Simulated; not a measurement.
The calculation used DFT PBE, scalar-relativistic, plane waves, PAW. Settings: cutoff 420 eV, Γ-centred meshes spaced at most about 0.3 Å⁻¹, and about 0.25 Å⁻¹ or finer for metals (2π included), Gaussian smearing. No spin polarisation in the final relaxations.

All energies are static (0 K, no zero-point motion).

Two relaxed structures of Si4N:

A.

```cif
data_structure
_symmetry_space_group_name_H-M 'P6/mmm'
_symmetry_Int_Tables_number 191
_cell_length_a 5.2572
_cell_length_b 5.2572
_cell_length_c 3.2732
_cell_angle_alpha 90.000
_cell_angle_beta 90.000
_cell_angle_gamma 120.000
_cell_volume 78.35
loop_
_atom_site_label
_atom_site_type_symbol
_atom_site_symmetry_multiplicity
_atom_site_Wyckoff_symbol
_atom_site_fract_x
_atom_site_fract_y
_atom_site_fract_z
_atom_site_occupancy
Si1 Si 3 f 0.50000 0.00000 0.00000 1
Si2 Si 1 a 0.00000 0.00000 0.00000 1
N1 N 1 b 0.00000 0.00000 0.50000 1
```

B.

```cif
data_structure
_symmetry_space_group_name_H-M 'I4/mmm'
_symmetry_Int_Tables_number 139
_cell_length_a 6.5626
_cell_length_b 6.5626
_cell_length_c 2.9925
_cell_angle_alpha 90.000
_cell_angle_beta 90.000
_cell_angle_gamma 90.000
_cell_volume 128.88
loop_
_atom_site_label
_atom_site_type_symbol
_atom_site_symmetry_multiplicity
_atom_site_Wyckoff_symbol
_atom_site_fract_x
_atom_site_fract_y
_atom_site_fract_z
_atom_site_occupancy
Si1 Si 8 j 0.23065 0.50000 0.00000 1
N1 N 2 a 0.00000 0.00000 0.00000 1
```

**Question.** Which is lower in energy, and by how much?

**Answer.** B is lower, by 21 meV/atom. A has space group P6/mmm (No. 191), 15.7 Å³/atom and no gap on its mesh; B has space group I4/mmm (No. 139), 12.9 Å³/atom and no gap. Counting Si atoms around N (those within 1.25 times the shortest such distance or 1.15 times the sum of covalent radii; the shortest distance is added where it is long for a bond), A has N 2 and B has N 8 from 2.3 Å. B holds Si–Si bonds in all directions (shortest 2.50 Å); in A the shortest Si–Si distance is 2.63 Å, near bonding range too. The denser one is the lower, and pressure would at first widen the difference. Even the lower one lies +0.74 eV/atom against the reference forms of the elements (uncorrected), so neither is stable at this level. Both come from invented guesses. A third cell relaxed alike, in P1, lies 0.64 eV/atom below the lower of the two.

Cells relaxed within their symmetry can be saddle points.

The small preference for B is a balance between two poor bonding compromises, not a sign that its nitrogen site is favourable. In A, nitrogen has two short, strong bonds in a linear Si–N–Si bridge, but the silicon lies in flat, close-packed layers with stretched contacts. B gives up those bonds for eight weak contacts from 2.3 Å, far beyond a normal Si–N bond, and probably recovers the cost through its denser, three-dimensional silicon network. Neither offers the tetrahedral silicon and three-coordinate nitrogen of Si3N4, which likely explains much of their high energy.

The missing gaps say little about the bonding: each primitive cell holds one Si4N unit with an odd number of valence electrons, so without spin polarisation a band must remain partly filled. The much lower P1 cell shows that the A–B ordering does not identify the ground state at this composition. Even that cell remains above the elements, and since Si3N4 is strongly bound relative to them, separation into silicon and Si3N4 should be more favourable still.

Time and hardware: 3 of the runs behind this (PBE cell relaxation; inputs of 5 to 10 atoms) needed 53 s to 20 min of wall time each, on one thread of Intel Xeon at 2.7 GHz. Launch command: `dft run input.yaml --threads 1 --pin off --max-ram 2560MiB --backend cpu --events-out ev --progress --plain --runs-dir out`. The hosts were shared, so the times are rough. The program was a development build.
